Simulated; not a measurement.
Rb2Te built on the antifluorite prototype, relaxed with r2SCAN: space group Fm-3m (No. 225), cubic; a = 8.552 Å in the conventional setting, 52.13 Å³ an atom. Te is surrounded by 8 Rb at 3.70 Å; Rb is surrounded by 4 Te at 3.70 Å. One-shot G0W0@r2SCAN in a plane-wave code on a 4×4×4 mesh (contour deformation, no spin-orbit coupling), from an r2SCAN gap of 2.292 eV over the mesh points (the G0W0 gap is indirect on the mesh); the number N of bands summed and the screening cutoff rise together. Calculated for a static, non-magnetic cell.

| N | cutoff (eV) | 1000/N | G0W0 gap (eV) |
| --- | --- | --- | --- |
| 372 | 100 | 2.688 | 3.460 |
| 874 | 180 | 1.144 | 3.534 |

Problem. Lay a straight line in 1000/N through these rows.

Solution. The slope is -0.0479 eV per unit of 1000/N and the intercept 3.589 eV.

Problem. Predict the gap at N = 1680 (260 eV).

Solution. 3.589 + (-0.0479) × 0.595 = 3.560 eV; the run gives 3.561 eV, +0.001 eV from the line.

Problem. With that run's result added, what limit do the last two rows suggest?

Solution. Their slope is (3.561 − 3.534)/(0.595 − 1.144) = -0.0492, which meets 1/N = 0 at 3.59 eV, against 3.589 eV from the first line. The two lines nearly agree; the k mesh isn't extrapolated.

Spin-orbit coupling is left out, which matters wherever the heavy atoms make up the band edges.

Timing: 3 timed runs behind this (inputs of 3 atoms) took 23 to 46 s of wall time each, on one NVIDIA H100 GPU, with 2 threads of AMD EPYC 7R13 (Zen 3). The hosts were shared, and the program was a development build.
